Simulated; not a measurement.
## GdTl3 in the AuCu3-type structure

**The experiment.** The Crystallography Open Database holds a cell as deposited of cubic GdTl3 (space group Pm-3m), temperature not stated (1960): a = 4.690 Å, 25.79 Å³/atom.

The computed numbers are results of PBEsol, scalar-relativistic (collinear spin) in a plane-wave PAW code at 420 eV, Γ-centred 8×8×8 mesh, 0.05 eV Gaussian smearing; PAW files: the program's generated set soft_2.

```cif
data_structure
_symmetry_space_group_name_H-M 'Pm-3m'
_symmetry_Int_Tables_number 221
_cell_length_a 4.6933
_cell_length_b 4.6933
_cell_length_c 4.6933
_cell_angle_alpha 90.000
_cell_angle_beta 90.000
_cell_angle_gamma 90.000
_cell_volume 103.38
loop_
_atom_site_label
_atom_site_type_symbol
_atom_site_symmetry_multiplicity
_atom_site_Wyckoff_symbol
_atom_site_fract_x
_atom_site_fract_y
_atom_site_fract_z
_atom_site_occupancy
Gd1 Gd 1 a 0.00000 0.00000 0.00000 1
Tl1 Tl 3 c 0.00000 0.50000 0.50000 1
```

The start was a prototype's sites filled with these elements; the Crystallography Open Database holds the compound in this structure.

Magnetic state: ferromagnetic, site spin moments Gd 6.97 μB.

The cell above was scaled in volume, its shape and atoms being fixed by the lattice's symmetry. Energies are counted from the cell above.

Cell and atoms are those of this level's equilibrium.

| V (Å³/atom) | ΔE (meV/atom) | P from the stress (GPa) |
| --- | --- | --- |
| 24.811 | 7.68 | 2.49 |
| 25.328 | 1.84 | 1.17 |
| 25.845 | 0.00 | 0.00 |
| 26.362 | 1.69 | -1.03 |
| 26.879 | 6.51 | -1.94 |

Do the energies and the pressures agree? Compare −ΔE/ΔV between neighbouring points (1 meV/Å³ = 0.1602 GPa) with the mean of their pressures.

| interval (Å³/atom) | −ΔE/ΔV (GPa) | mean P (GPa) |
| --- | --- | --- |
| 24.81 to 25.33 | 1.8 | 1.8 |
| 25.33 to 25.85 | 0.6 | 0.6 |
| 25.85 to 26.36 | -0.5 | -0.5 |
| 26.36 to 26.88 | -1.5 | -1.5 |
They differ by 0.02 GPa at most.

What do the two routes give for V0, B0 and B0′?

A third-order Birch–Murnaghan fit of the energies: V0 = 25.85 Å³/atom, B0 = 55 GPa, B0′ = 5.1. A polynomial of P in ln V, with B = −dP/d ln V at P = 0: V0 = 25.85 Å³/atom, B0 = 55 GPa, B0′ = 5.2.

B0·V0 = 54.7 GPa × 25.85 Å³ = 8.82 eV/atom sets the scale: near the minimum ΔE ≈ ½ B0 V0 x², with x = V/V0 − 1, and a pressure of 0.5 GPa squeezes the volume by about 1 %. At the ends of the curve: x = −4.0 % predicts 7.1 meV/atom and the run gives 7.7; x = +4.0 % predicts 7.1 meV/atom and the run gives 6.5. The curve is steeper than the parabola on the compressed side and flatter on the expanded side: the bulk modulus rises with pressure.

**Comparison.** The computed cell (4.693 Å, 25.85 Å³/atom) differs from the database's by +0.2 % in volume, about +0.1 % in length. Agreement this close is partly luck: the calculation is for a static lattice, the crystal has zero-point motion and thermal expansion, roughly 0.9 to 2.2 % in volume at 300 K (room temperature assumed) by Grüneisen's rule, γ·3k_BT/(B0·V0) with γ of 1 to 2.5.

Without a U the 4f levels of Gd lie too near the Fermi level, so their share of the states there, and what hangs on it, is overstated. Spin–orbit coupling, which matters for such heavy elements, is left out. Site moments are of spin, integrated over atomic spheres. Only parallel moments were tried, so the real magnetic order may be another. The run is a metal.

Timing: 5 of the runs behind this (inputs of 4 atoms) needed 12 to 68 s of wall time each (median 13 s), on 4 threads of Arm Neoverse N1. Launch command: `dft run input.yaml --threads 4 --pin off --max-ram 4096MiB --backend cpu --events-out ev --progress --plain --runs-dir out`. The hosts were shared, so the times are rough. The program was a development build.
